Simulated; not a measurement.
Level of theory: DFT PBE, scalar-relativistic, plane waves, PAW. All cells share a 420 eV cutoff and Γ-centred k meshes spaced about 0.3 Å⁻¹ or finer (0.25 for metals, 2π included). No spin polarisation in the final relaxations.

All energies are static (0 K, no zero-point motion). All come from trial cells, and lower structures may exist.

Question: These unrelaxed guesses for B₂Pd₃Pt are each relaxed within their symmetry. Order them by the energy at which they end, lowest first.
1.

Space group Pm (No. 6). a = 4.700 Å, b = 3.100 Å, c = 5.150 Å, α = 90.00°, β = 90.00°, γ = 90.00°
| atom | site | symmetry | x | y | z |
| --- | --- | --- | --- | --- | --- |
| B | 1a | m | 0.0000 | 0.0000 | 0.0000 |
| B | 1b | m | 0.5000 | 0.5000 | 0.5000 |
| Pd | 1b | m | 0.2400 | 0.5000 | 0.8400 |
| Pd | 1b | m | 0.7600 | 0.5000 | 0.1600 |
| Pd | 1a | m | 0.7400 | 0.0000 | 0.6600 |
| Pt | 1a | m | 0.2600 | 0.0000 | 0.3400 |

2.

Space group Fmm2 (No. 42). a = 4.650 Å, b = 7.920 Å, c = 7.920 Å, α = 90.00°, β = 90.00°, γ = 90.00°
```tsv
atom	site	symmetry	x	y	z
B	8b	..2	0.2500	0.7500	0.0000
Pd	4a	mm2	0.0000	0.0000	0.9150
Pd	8c	m..	0.5000	0.8350	0.7500
Pt	4a	mm2	0.0000	0.0000	0.5850
```

3.

Space group P-4m2 (No. 115). a = 3.176 Å, b = 3.176 Å, c = 6.967 Å, α = 90.00°, β = 90.00°, γ = 90.00°
```json
{"atom": "B", "site": "2g", "symmetry": "2mm.", "x": "0.0000", "y": "0.5000", "z": "0.7372"}
{"atom": "Pd", "site": "1b", "symmetry": "-4m2", "x": "0.5000", "y": "0.5000", "z": "0.0000"}
{"atom": "Pd", "site": "2g", "symmetry": "2mm.", "x": "0.0000", "y": "0.5000", "z": "0.3774"}
{"atom": "Pt", "site": "1a", "symmetry": "-4m2", "x": "0.0000", "y": "0.0000", "z": "0.0000"}
```

Answer: 1 (ends in Pm, 0 meV/atom), 3 (ends in P-4m2, 133 meV/atom), 2 (ends in Fmm2, 211 meV/atom).

These runs have no spin–orbit coupling, which can matter for Pt. With atoms moved at random, Pm came back. Without a clear test, and held by symmetry: P-4m2 and Fmm2.

Some candidate types were left out of the draw beforehand, so a known form may be missing.

Timing: 6 of the runs behind this (PBE cell relaxation; inputs of 6 atoms) took 25 s to 3.7 min of wall time each (median 57 s), on one thread of Intel Xeon 6975P-C (Granite Rapids). Launch command: `dft run input.yaml --threads 1 --pin off --max-ram 2560MiB --backend cpu --events-out ev --progress --plain --runs-dir out`. The hosts were shared, and the program was a development build.
